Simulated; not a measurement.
Level of theory: DFT PBE, scalar-relativistic, plane waves, PAW. Cutoff 420 eV, Γ-centred meshes of about 0.25 Å⁻¹ or finer for metals and 0.3 Å⁻¹ for insulators (2π included), Gaussian smearing. No spin polarisation.

Temperature and zero-point effects are left out.

Two relaxed structures of Ge4N3:

A.

```
CELL_PARAMETERS angstrom
4.53436 0.00000 0.00000
0.00000 4.53436 0.00000
0.00000 0.00000 4.53436
ATOMIC_POSITIONS crystal
Ge 0.72263 0.27737 0.27737
Ge 0.27737 0.72263 0.27737
Ge 0.27737 0.27737 0.72263
Ge 0.72263 0.72263 0.72263
N 0.00000 0.00000 0.50000
N 0.50000 0.00000 0.00000
N 0.00000 0.50000 0.00000
```

B.

```
CELL_PARAMETERS angstrom
1.53842 0.88821 13.89460
-1.53842 0.88821 13.89460
0.00000 -1.77642 13.89460
ATOMIC_POSITIONS crystal
Ge 0.71455 0.71455 0.71455
Ge 0.11825 0.11825 0.11825
Ge 0.27386 0.27386 0.27386
Ge 0.86995 0.86995 0.86995
N 0.75989 0.75989 0.75989
N 0.22747 0.22747 0.22747
N 0.03303 0.03303 0.03303
```

Question: Which form is favoured at zero pressure, and by what margin per atom?

Answer: B is lower, by 153 meV/atom. A has space group P-43m (No. 215), 13.3 Å³/atom and no gap on its mesh; B has space group R3m (No. 160), 16.3 Å³/atom and no gap. Counting N atoms around Ge (those within 1.25 times the shortest such distance or 1.15 times the sum of covalent radii, 1.27 where that leaves under three; a slash parts the counts of unlike sites), A has Ge 3 and B has Ge 1/3/4. Even the lower one lies +0.18 eV/atom against the reference forms of the elements (uncorrected), so neither is stable at this level. Both come from trial cells of a structure search.

Weakly bound directions are ill-defined at this level, which has no dispersion term (R3m), and this can change margins and order among such cells. In P-43m, R3m an odd number of electrons in the primitive cell allows no gap without spin; a larger cell or a magnetic state could open one. Cells relaxed within their symmetry can be saddle points.

Cost: of two of the runs behind this (PBE cell relaxation; inputs of 7 atoms), the shorter needed 63 s of wall time and the longer 12 min, on one thread of AMD EPYC 7R43 (Zen 3). Launch command: `dft run input.yaml --threads 1 --pin off --max-ram 2560MiB --backend cpu --events-out ev --progress --plain --runs-dir out`. The hosts were shared, so the times are rough. The program was a development build.
